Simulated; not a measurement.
**³⁹K NMR of the central transition in KAlH4**

Cell: a Materials Project structure (computed, not necessarily an observed phase), ions relaxed with PBE at fixed cell.

Space group Pnma (No. 62); a = 8.7681, b = 5.7201, c = 7.2713 Å.

| site | Wyckoff | site symmetry | x | y | z |
| --- | --- | --- | --- | --- | --- |
| K | 4c | .m. | 0.8242 | 0.7500 | 0.8352 |
| Al | 4c | .m. | 0.5703 | 0.2500 | 0.8206 |
| H9 | 8d | 1 | 0.9201 | 0.9799 | 0.1876 |
| H17 | 4c | .m. | 0.7178 | 0.2500 | 0.9570 |
| H21 | 4c | .m. | 0.0900 | 0.7500 | 0.4333 |

One atom of each set is listed.

All values are calculated (DFT, LDA, plane waves and PAW, scalar-relativistic, 420 eV cutoff, Γ-centred 3×5×4 k-points, Fermi–Dirac smearing 0.02 eV), not measured.

³⁹K has I = 3/2 and Q = 60.30 mb (Pyykkö 2018); at 23.5 T its Larmor frequency is ν₀ = 46.7 MHz. Only the quadrupole interaction is simulated: positions count from each site's isotropic chemical shift, and J coupling is left out, as are shift anisotropy and dipolar coupling, which fast spinning averages.

(1) Give C_Q, η, the quadrupolar product P_Q = |C_Q|(1 + η²/3)^½, the second-order isotropic shift and the breadth of the pattern (fast magic-angle spinning) for each K site.

Answers

(1) 

```tsv
site	first shell	C_Q (MHz)	η	P_Q (MHz)	δ_QIS (ppm)	breadth (kHz)
K	10 H at 2.66–3.14 Å	-0.789	0.62	0.838	-8.03	0.868
```

δ_QIS = −(ν_Q²/30ν₀²)[I(I+1) − 3/4](1 + η²/3) × 10⁶ ppm with ν_Q = 3|C_Q|/[2I(2I−1)]; it falls as 1/B₀² in ppm, and the breadth as 1/B₀ in kHz.

The run took 10 s of wall time (36 s of CPU time) and 0.97 GiB at its peak, on 4 threads of Intel Xeon Platinum 8259CL CPU @ 2.50GHz (Skylake/Cascade Lake) (x86_64; 16 cores open to the job, memory cap 10.0 GiB, no GPU), a shared host with a load of 0.7 a core.
